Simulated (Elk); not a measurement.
A metal with nuclear charge 28.74 (Ni–Cu)

In a virtual crystal each site holds one averaged atom with a fractional nuclear charge, a model of a random alloy or of doping without local disorder.

Elk 11.2.3 (with local patches), all-electron APW+lo, PBEsol, scalar-relativistic bands, R·Kmax = 7.5, lmax = 8, energies extrapolated to zero smearing, Fermi–Dirac smearing of 0.082 eV, spheres of 2.22 bohr, meshes bcc 19×19×19, fcc 18×18×18, hcp 17×17×9; all structures at 11.68 Å³/atom, hcp at c/a = 1.62. For eight real non-magnetic metals such differences agreed with a second LAPW code within 2 meV/atom on the same meshes, but the meshes themselves leave up to 10 meV/atom. N(EF) comes from the interpolated density of states. The volume was set, not relaxed. Ferromagnetic starts of bcc and fcc and hcp fell back to the non-magnetic state.

(1) Which structure is lowest at this volume?

## Answers

(1) fcc, 14 meV/atom below hcp:

```json
{"structure": "bcc", "E − E(bcc, no spin) (meV/atom)": "0.0", "N(EF), interpolated DOS (states/eV/atom)": "0.38"}
{"structure": "fcc", "E − E(bcc, no spin) (meV/atom)": "-40.5", "N(EF), interpolated DOS (states/eV/atom)": "0.39"}
{"structure": "hcp", "E − E(bcc, no spin) (meV/atom)": "-26.3", "N(EF), interpolated DOS (states/eV/atom)": "0.39"}
```

Time and hardware: 3 timed runs behind this took 29 to 73 s of wall time each, on one thread of Arm Neoverse N1. Launch command: `OMP_NUM_THREADS=1 elk`. The hosts were shared, so the times are rough.
